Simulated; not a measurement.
Sb₂O₅: stable or not

It was reached by relaxing an invented guess, and it needn't be the stable form of this composition.

The calculation used DFT PBE, scalar-relativistic, plane waves, PAW. The final run on the 7-atom cell used 420 eV, a Γ-centred 6×6×10 mesh, 0.01 eV smearing and no spin polarisation.

```cif
data_structure
_symmetry_space_group_name_H-M 'P-62m'
_symmetry_Int_Tables_number 189
_cell_length_a 6.1934
_cell_length_b 6.1934
_cell_length_c 3.8660
_cell_angle_alpha 90.000
_cell_angle_beta 90.000
_cell_angle_gamma 120.000
_cell_volume 128.42
loop_
_atom_site_label
_atom_site_type_symbol
_atom_site_symmetry_multiplicity
_atom_site_Wyckoff_symbol
_atom_site_fract_x
_atom_site_fract_y
_atom_site_fract_z
_atom_site_occupancy
Sb1 Sb 2 d 0.33333 0.66667 0.50000 1
O1 O 2 c 0.33333 0.66667 0.00000 1
O2 O 3 g 0.00000 0.37415 0.50000 1
```

Energies over the elements count from the elements' standard structures at the same level (O₂ as a molecule), with no fitted energy shifts.

Question: These tests were run: energy against the elements; phonons on a 1×1×2 q mesh. What do they show?

Answer:

| test | result |
| --- | --- |
| energy against the elements | −0.990 eV/atom |
| phonons on a 1×1×2 q mesh | imaginary modes down to 150i cm⁻¹ |

It fails one test: phonons on a 1×1×2 q mesh. So it isn't even a local minimum.

These runs have no spin–orbit coupling, which can matter for Sb. The run for the phonons used a 6×6×10 k mesh.

Wall-clock times, where recorded: PBE single point (7 atoms), 2.4 s; PBE cell relaxation (7 atoms), 28 s; PBE phonon run, 6.1 min. They ran on one thread of Intel Xeon 6975P-C (Granite Rapids). Launch command: `dft run input.yaml --threads 1 --pin off --max-ram 2048MiB --backend cpu --events-out ev --progress --plain --runs-dir out`. Each time covers all that its run computed. The hosts were shared, so the times are rough. The program was a development build.
